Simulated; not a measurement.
The calculation used DFT PBE, scalar-relativistic, plane waves, PAW. Settings: cutoff 420 eV, Γ-centred meshes spaced at most about 0.3 Å⁻¹ (2π included), Gaussian smearing. No spin polarisation.

Temperature and zero-point effects are left out.

Two forms of PdPt₃S₈ were relaxed alike.

A.

```cif
data_structure
_symmetry_space_group_name_H-M 'C2/m'
_symmetry_Int_Tables_number 12
_cell_length_a 12.9055
_cell_length_b 7.1446
_cell_length_c 6.1874
_cell_angle_alpha 90.000
_cell_angle_beta 90.034
_cell_angle_gamma 90.000
_cell_volume 570.50
loop_
_atom_site_label
_atom_site_type_symbol
_atom_site_symmetry_multiplicity
_atom_site_Wyckoff_symbol
_atom_site_fract_x
_atom_site_fract_y
_atom_site_fract_z
_atom_site_occupancy
Pd1 Pd 2 b 0.00000 0.50000 0.00000 1
Pt1 Pt 2 a 0.00000 0.00000 0.00000 1
Pt2 Pt 4 h 0.00000 0.74975 0.50000 1
S1 S 8 j 0.59534 0.74950 0.16719 1
S2 S 4 i 0.59530 0.50000 0.66645 1
S3 S 4 i 0.59538 0.00000 0.66633 1
```

B.

```cif
data_structure
_symmetry_space_group_name_H-M 'P-1'
_symmetry_Int_Tables_number 2
_cell_length_a 5.4767
_cell_length_b 5.5652
_cell_length_c 9.3167
_cell_angle_alpha 89.563
_cell_angle_beta 89.671
_cell_angle_gamma 89.968
_cell_volume 283.95
loop_
_atom_site_label
_atom_site_type_symbol
_atom_site_symmetry_multiplicity
_atom_site_Wyckoff_symbol
_atom_site_fract_x
_atom_site_fract_y
_atom_site_fract_z
_atom_site_occupancy
Pd1 Pd 1 a 0.00000 0.00000 0.00000 1
Pt1 Pt 1 f 0.50000 0.00000 0.50000 1
Pt2 Pt 1 e 0.50000 0.50000 0.00000 1
Pt3 Pt 1 g 0.00000 0.50000 0.50000 1
S1 S 2 i 0.89262 0.88681 0.43157 1
S2 S 2 i 0.60526 0.11445 0.93126 1
S3 S 2 i 0.39130 0.61319 0.56839 1
S4 S 2 i 0.10720 0.38751 0.06802 1
```

**Question.** Which would you expect to be lower, and how large is the difference?

**Answer.** A is lower, by 8 meV/atom. A has Pd and Pt ordered on cadmium iodide sites, space group C2/m (No. 12), 23.8 Å³/atom and a gap of 1.19 eV on its mesh; B has space group P-1 (No. 2), 23.7 Å³/atom and a gap of 1.02 eV. Counting S atoms around Pd and Pt (those within 1.25 times the shortest such distance or 1.15 times the sum of covalent radii, 1.27 where that leaves under three), A has Pd 6, Pt 6 and B has Pd 4, Pt 4. B holds S–S pairs (shortest 2.13 Å); in A the shortest S–S distance is 3.21 Å. In A, Pd is surrounded by 6 S at 2.40–2.41 Å; Pt on a site of symmetry 2/m is surrounded by 6 S at 2.40 Å; S on a site of symmetry 1 is surrounded by 2 Pt at 2.40 Å and 1 Pd at 2.41 Å; 3 more sites not described. In B, Pd is surrounded by 4 S at 2.33–2.34 Å; Pt on its first site is surrounded by 4 S at 2.32–2.33 Å; S on its first site has 1 S at 2.15 Å and 2 Pt at 2.32–2.33 Å; 5 more sites not described. Both come from invented guesses. Shaken at random and relaxed again, B came back. Checks on B: no imaginary mode at Γ (other wave vectors untested).

No dispersion correction is applied, so the spacing and binding between layers, chains or molecules are poorly described (C2/m, P-1), and this can change margins and order among such cells. Spin–orbit coupling, which can matter for Pt, is left out. Kohn–Sham gaps at this level usually fall short of measured ones. Cells without such a test can be saddle points.
